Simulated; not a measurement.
**Relaxing titanium (dhcp)**

Computed with an electronic-structure code, DFT, PBEsol, plane waves (420 eV) with PAW, scalar-relativistic. (PAW data from PBE, frozen cores regenerated.)

k-point mesh 12×12×4, Fermi-Dirac smearing 0.1 eV, no spin polarisation. Cell and atoms relax.

Starting structure:

```yaml
crystal:
  lattice:
    - [2.92294, 0.00000, 0.00000]
    - [-1.46147, 2.53134, 0.00000]
    - [0.00000, 0.00000, 9.54632]
  atoms:
    - { symbol: Ti, position: [0.00000, 0.00000, 0.00000] }
    - { symbol: Ti, position: [0.00000, 0.00000, 0.50000] }
    - { symbol: Ti, position: [0.33333, 0.66667, 0.25000] }
    - { symbol: Ti, position: [0.66667, 0.33333, 0.75000] }
```

Q: The pressure at the start is -5.2 GPa. By how much does the volume change?

A: From 17.66 to 16.82 Å³ per atom, -4.8 %. The final cell has a = 2.895 Å, c = 9.265 Å (c/a = 3.200).

Q: How much energy does the relaxation gain?

A: 15.9 meV per atom.

The PBEsol relaxation behind this (4 atoms in its input) took 12 s (wall time) on 2 threads of Intel Xeon Platinum 8488C (Sapphire Rapids). The host was shared, and the program was a development build.
